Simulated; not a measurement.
Level of theory: DFT PBE, scalar-relativistic, plane waves, PAW. Settings: cutoff 420 eV, Γ-centred meshes spaced at most about 0.3 Å⁻¹, and about 0.25 Å⁻¹ or finer for metals (2π included), Gaussian smearing. No spin polarisation.

Temperature and zero-point effects are left out.

Question: Order these relaxed structures of CuRh5 by energy, lowest first, with the energy over the lowest of them.
A. Space group P-6m2 (No. 187), hexagonal, a = 2.710 Å, c = 13.055 Å. Around Cu lie 6 Rh at 2.65 Å and 6 Cu at 2.71 Å; Rh on a site of symmetry 3m is surrounded by 12 Rh at 2.69–2.71 Å; Rh on a site of symmetry -6m2 has 12 Rh at 2.70–2.71 Å; Rh on a second site of symmetry 3m is surrounded by 3 Cu at 2.65 Å and 9 Rh at 2.69–2.71 Å.
B. Space group P-3m1 (No. 164), trigonal, a = 2.700 Å, c = 26.179 Å. Cu is surrounded by 3 Cu at 2.54 Å, 3 Rh at 2.65 Å and 6 Cu at 2.70 Å; around Rh on its first site lie 3 Cu at 2.65 Å and 9 Rh at 2.70 Å; Rh on its second site is surrounded by 12 Rh at 2.70 Å; around Rh on its third site lie 12 Rh at 2.70–2.71 Å; 2 more sites not described.
C. Space group P-62m (No. 189), hexagonal, a = 4.678 Å, c = 4.379 Å. Cu is surrounded by 12 Rh at 2.68–2.70 Å; Rh on a site of symmetry -6 has 9 Rh at 2.69–2.70 Å and 3 Cu at 2.70 Å; Rh on a site of symmetry m2m is surrounded by 10 Rh at 2.67–2.71 Å and 2 Cu at 2.68 Å.
D. Space group P4/mmm (No. 123), tetragonal, a = 2.712 Å, c = 11.229 Å. Cu has 8 Rh at 2.65 Å and 4 Cu at 2.71 Å; around Rh on a site of symmetry 4mm lie 4 Cu at 2.65 Å and 8 Rh at 2.68–2.71 Å; around Rh on a second site of symmetry 4mm lie 12 Rh at 2.68–2.71 Å; around Rh on a site of symmetry 4/mmm lie 12 Rh at 2.71 Å.

Answer: B (0 meV/atom), D (21 meV/atom), A (43 meV/atom), C (71 meV/atom). Counting all near atoms (those within 1.25 times the shortest distance at each site): B has Cu 12, Rh 12; D has Cu 12, Rh 12; A has Cu 12, Rh 12; C has Cu 12, Rh 12. All come from invented guesses.

For metals, differences of a few meV/atom aren't resolved. Cells relaxed within their symmetry can be saddle points. Some structure types and database cells were kept out of the candidates from the start, so a known form may be missing.
